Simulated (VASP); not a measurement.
**Be: single point with r2SCAN**

Crystal: Be.

```
Be
1.0
     1.25521   -3.98178    0.00000
     1.25521    3.98178    0.00000
     0.00000    0.00000    3.32194
Be
4
Direct
  0.09800 0.90200 0.91000
  0.59800 0.40200 0.59000
  0.90200 0.09800 0.09000
  0.40200 0.59800 0.41000
```

The cell was built by a generator and needn't be a form met in nature.

```yaml
Program: VASP 6.6.1
Task: single point
Functional: r2SCAN
Potentials_or_basis: VASP PAW PBE potentials, release 64 (Be)
Cutoff: 520 eV
k_mesh: 8 × 8 × 6
Occupations: gaussian, width 0.1 eV
Spin: no spin polarisation
Dipole_correction: no
Further_INCAR_settings: ALGO = Normal; EDIFF = 1e-07; NBANDS = 12
```

The pressure is 59.6 GPa, the largest force is 8.232 eV/Å and the band gap on the k mesh is none (metal or under the smearing width).

Forces in eV/Å, atoms in the order of the input:
```
Be   0.000 -5.247  6.344
Be   0.000 -5.247 -6.344
Be   0.000  5.247 -6.344
Be   0.000  5.247  6.344
```

Stress tensor (GPa, compression positive):
```
57.91  0.00  0.00
 0.00 49.14  0.00
 0.00  0.00 71.77
```

Levels at points of the mesh, in eV from the Fermi level:
```
           k point  band 1  band 2  band 3  band 4  band 5  band 6  band 7  band 8  band 9
(0.00, 0.00, 0.00)  -11.36   -4.93   -2.13   -0.73    1.24    4.94    5.86    7.56    8.40
(0.50, 0.00, 0.00)   -6.56   -6.56   -1.71   -1.71    2.19    2.19    4.39    4.39    8.21
(0.50, 0.50, 0.00)  -10.42   -8.00   -1.00    1.18    1.81    4.28    5.11    6.25    9.86
(0.00, 0.00, 0.50)   -8.72   -8.72   -1.81   -1.81    1.50    1.50    7.27    7.27   11.72
(0.50, 0.00, 0.50)   -5.66   -5.66   -1.60   -1.60   -0.43   -0.43    3.69    3.69    7.30
(0.50, 0.50, 0.50)   -7.84   -7.84   -5.06   -5.06    6.86    6.86    6.98    6.98   10.57
```

Run time: 54 s on 1 thread of Intel(R) Xeon(R) 6975P-C (Granite Rapids), on a shared host, peak memory 0.17 GiB.

Caveat: the pressure on the cell as given is tens of GPa; the PAW data sets were made with another functional, which shifts forces and pressure a little.
